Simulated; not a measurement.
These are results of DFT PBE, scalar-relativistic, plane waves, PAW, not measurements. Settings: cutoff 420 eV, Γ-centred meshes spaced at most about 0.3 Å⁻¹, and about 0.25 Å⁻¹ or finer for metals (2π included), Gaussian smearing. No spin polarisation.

These are static total energies at zero pressure.

Question: Order these relaxed structures of Ba2Hf by energy, lowest first, with the energy over the lowest of them.
A. Space group P6/mmm (No. 191), hexagonal, a = 6.198 Å, c = 3.426 Å. Ba is surrounded by 5 Ba at 3.43–3.58 Å and 6 Hf at 3.97 Å; Hf is surrounded by 2 Hf at 3.43 Å and 12 Ba at 3.97 Å.
B. Space group Fm-3m (No. 225), cubic, a = 8.363 Å. Ba has 4 Hf at 3.62 Å and 6 Ba at 4.18 Å; around Hf lie 8 Ba at 3.62 Å.
C. Space group Fd-3m (No. 227), cubic, a = 9.717 Å. Ba has 6 Ba at 3.44 Å and 6 Hf at 4.03 Å; Hf is surrounded by 12 Ba at 4.03 Å and 4 Hf at 4.21 Å.

Answer: A (0 meV/atom), B (363 meV/atom), C (409 meV/atom). Forms: A P6/mmm; B fluorite type, Fm-3m; C cubic Laves (C15) type, Fd-3m. Counting all near atoms (those within 1.25 times the shortest distance at each site; a plus sign parts nearer from farther groups): A has Ba 5+6, Hf 2+12; B has Ba 4+6, Hf 8; C has Ba 6+6, Hf 16. All come from invented guesses. Even the lowest of the cells shown lies +0.77 eV/atom against the elements.

Spin–orbit coupling, which can matter for Hf, is left out. Cells relaxed within their symmetry can be saddle points. Some structure types and database cells were kept out of the candidates from the start, so a known form may be missing.
